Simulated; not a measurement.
# MoSi2-type EuF2

The computed numbers are results of PBE+U (U_eff = 6 eV on Eu 4f), scalar-relativistic (collinear spin) in a plane-wave PAW code at 420 eV, 10×10×10 k-mesh, Gaussian smearing of 0.05 eV. The datasets are the program's generated set soft_2.

```cif
data_structure
_symmetry_space_group_name_H-M 'I4/mmm'
_symmetry_Int_Tables_number 139
_cell_length_a 3.4454
_cell_length_b 3.4454
_cell_length_c 7.4717
_cell_angle_alpha 90.000
_cell_angle_beta 90.000
_cell_angle_gamma 90.000
_cell_volume 88.70
loop_
_atom_site_label
_atom_site_type_symbol
_atom_site_symmetry_multiplicity
_atom_site_Wyckoff_symbol
_atom_site_fract_x
_atom_site_fract_y
_atom_site_fract_z
_atom_site_occupancy
Eu1 Eu 2 a 0.00000 0.00000 0.00000 1
F1 F 4 e 0.00000 0.00000 0.34080 1
```

The start was a prototype's sites filled with these elements. The Crystallography Open Database lists the compound in space group Fm-3m, so this is a trial structure.

Magnetic state: ferromagnetic, site spin moments Eu 6.79 μB.

The cell above was scaled in volume, and shape and atoms were relaxed at each volume within its symmetry. Energies are counted from the cell above.

```csv
V (Å³/atom),ΔE (meV/atom),P from the stress (GPa)
13.970,11.29,4.60
14.192,5.91,3.23
14.487,1.51,1.58
14.783,0.00,0.10
15.079,1.05,-1.20
15.374,4.32,-2.35
15.818,12.91,-3.83
16.261,25.18,-5.03
```

Q: Do the energies and the pressures agree? Compare −ΔE/ΔV between neighbouring points (1 meV/Å³ = 0.1602 GPa) with the mean of their pressures.

A: 
```json
{"interval (Å³/atom)": "13.97 to 14.19", "−ΔE/ΔV (GPa)": "3.9", "mean P (GPa)": "3.9"}
{"interval (Å³/atom)": "14.19 to 14.49", "−ΔE/ΔV (GPa)": "2.4", "mean P (GPa)": "2.4"}
{"interval (Å³/atom)": "14.49 to 14.78", "−ΔE/ΔV (GPa)": "0.8", "mean P (GPa)": "0.8"}
{"interval (Å³/atom)": "14.78 to 15.08", "−ΔE/ΔV (GPa)": "-0.6", "mean P (GPa)": "-0.6"}
{"interval (Å³/atom)": "15.08 to 15.37", "−ΔE/ΔV (GPa)": "-1.8", "mean P (GPa)": "-1.8"}
{"interval (Å³/atom)": "15.37 to 15.82", "−ΔE/ΔV (GPa)": "-3.1", "mean P (GPa)": "-3.1"}
{"interval (Å³/atom)": "15.82 to 16.26", "−ΔE/ΔV (GPa)": "-4.4", "mean P (GPa)": "-4.4"}
```
They differ by 0.03 GPa at most.

Q: What do the two routes give for V0, B0 and B0′?

A: A third-order Birch–Murnaghan fit of the energies: V0 = 14.80 Å³/atom, B0 = 68 GPa, B0′ = 5.2. A polynomial of P in ln V, with B = −dP/d ln V at P = 0: V0 = 14.81 Å³/atom, B0 = 69 GPa, B0′ = 5.0.

B0·V0 = 68.3 GPa × 14.80 Å³ = 6.31 eV/atom sets the scale: near the minimum ΔE ≈ ½ B0 V0 x², with x = V/V0 − 1, and a pressure of 0.7 GPa squeezes the volume by about 1 %. At the ends of the curve: x = −5.6 % predicts 10.0 meV/atom and the run gives 11.3; x = +9.8 % predicts 30.5 meV/atom and the run gives 25.2. The curve is steeper than the parabola on the compressed side and flatter on the expanded side: the bulk modulus rises with pressure.

Scalar-relativistic only: spin–orbit splittings of the heavy atoms' levels are missing. The run wasn't fully tested for a lower electronic state. Site moments are of spin, integrated over atomic spheres.

Cost: 8 of the runs behind this (inputs of 3 atoms) took 34 to 53 s of wall time each (median 43 s), on 2 threads of Arm Neoverse V2. Launch command: `dft run input.yaml --threads 2 --pin off --max-ram 2662MiB --backend cpu --events-out ev --progress --plain --runs-dir out`. The hosts were shared with other jobs. The program was a development build.
